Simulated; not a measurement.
Computed with DFT PBE, scalar-relativistic, plane waves, PAW, and for the lanthanide a 4f-in-core norm-conserving potential. Settings: cutoff 690 eV, Γ-centred meshes spaced at most about 0.3 Å⁻¹, and about 0.25 Å⁻¹ or finer for metals (2π included), Gaussian smearing. No spin polarisation.

These are static total energies at zero pressure.

Two relaxed structures of TbSi3W2:

A.

```
Tb Si W
1.0
     6.89523    0.00000    0.00000
     0.00000    4.29790    0.00000
    -0.20345    0.00000    7.12057
Tb Si W
2 6 4
Direct
  0.50387 0.25000 0.24501
  0.49612 0.75000 0.75499
  0.74190 0.75000 0.42438
  0.75762 0.25000 0.91533
  0.25810 0.25000 0.57562
  0.24238 0.75000 0.08468
  0.92755 0.75000 0.75174
  0.07245 0.25000 0.24826
  0.12854 0.75000 0.43475
  0.11730 0.25000 0.90093
  0.87146 0.25000 0.56525
  0.88270 0.75000 0.09907
```

B.

```
Tb Si W
1.0
     5.32628    0.00000    0.00000
    -2.66314    4.61269    0.00000
     0.00000    0.00000    4.12195
Tb Si W
1 3 2
Direct
  0.00000 0.00000 0.00000
  0.50000 0.50000 0.50000
  0.00000 0.50000 0.50000
  0.50000 0.00000 0.50000
  0.33333 0.66667 0.00000
  0.66667 0.33333 0.00000
```

Question: Which form is favoured at zero pressure, and by what margin per atom?

Answer: A is lower, by 81 meV/atom. A has space group P2_1/m (No. 11), 17.6 Å³/atom and no gap on its mesh; B has space group P6/mmm (No. 191), 16.9 Å³/atom and no gap. Counting Si atoms around Tb and W (those within 1.25 times the shortest such distance or 1.15 times the sum of covalent radii, 1.27 where that leaves under three), A has Tb 7, W 7 and B has Tb 12, W 6. The lower one is the more open, so pressure narrows the difference. In A, around Tb lie 7 Si at 2.94–3.01 Å and 6 W at 3.36–3.65 Å; around Si on its first site lie 4 W at 2.52–2.66 Å, 1 Si at 2.63 Å and 3 Tb at 2.94–2.97 Å; W on its first site has 7 Si at 2.52–2.68 Å, 3 W at 2.89–2.95 Å, 1 Tb at 3.36 Å and 2 Tb at 3.65 Å; 3 more sites not described. In B, Tb has 6 W at 3.08 Å and 12 Si at 3.37 Å; Si is surrounded by 4 W at 2.57 Å, 4 Si at 2.66 Å and 4 Tb at 3.37 Å; around W lie 6 Si at 2.57 Å, 3 W at 3.08 Å and 3 Tb at 3.08 Å. Origin: A, invented, then shaken at random and relaxed again; B, invented.

These runs have no spin–orbit coupling, which can matter for W. Cells relaxed within their symmetry can be saddle points.

The lanthanide is trivalent by construction, without f bands, f moments or other valences.
